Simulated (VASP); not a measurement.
Write the native input for VASP 6.6.1 that does the following.

```
Task                   : single point
Functional             : PBE
Potentials or basis    : VASP PAW PBE potentials, release 64 (Ge_d, Se)
Cutoff                 : 520 eV
k mesh                 : 12 × 12 × 4
Occupations            : fermi-dirac, width 0.02 eV
Spin                   : no spin polarisation
Dipole correction      : no
Further INCAR settings : ALGO = Normal; EDIFF = 1e-06; NBANDS = 20
```

The structure of GeSe2 lies in POSCAR:

```
GeSe2
1.0
    3.7426112577      0.0000000000      0.0000000000
   -1.8713056288      3.2411964256      0.0000000000
    0.0000000000      0.0000000000      6.1461566117
Ge Se
1 2
Direct
    0.0000000000      0.0000000000      0.0000000000
    0.3333333333      0.6666666667      0.2377359680
    0.6666666667      0.3333333333      0.7622640320
```

The cell was built by a generator and needn't be a form met in nature.

The cell isn't the ideal one: biaxial_xy strain +4.0%.

The input as run:

INCAR

```
PREC = Accurate ; ENCUT = 520
EDIFF = 1E-6 ; ISMEAR = -1
SIGMA = 0.02 ; LREAL = F
LASPH = T ; NELM = 100
ALGO = Normal ; ISIF = 2
LWAVE = F ; LCHARG = F
GGA = PE ; NBANDS = 20
```

KPOINTS

```
Automatic mesh
0
Gamma
  12 12 4
```

Potentials or basis: VASP PAW PBE potentials, release 64 (Ge_d, Se).

Run with:

```sh
$ cat potpaw_PBE.64/Ge_d/POTCAR potpaw_PBE.64/Se/POTCAR > POTCAR
$ mpirun -np 1 vasp_std > vasp.out
```

It gave:

```yaml
Pressure: -1.1 GPa
Largest_force: 0.233 eV/Å
Band_gap_on_the_k_mesh: none (metal or under the smearing width)
```

Caveat: this functional lacks dispersion, which binds the layers, so the pressure and a relaxed spacing across them are unreliable.

Run time: 63 s on 1 thread of Intel(R) Xeon(R) Platinum 8488C (Sapphire Rapids) (shared host), peak memory 0.25 GiB.
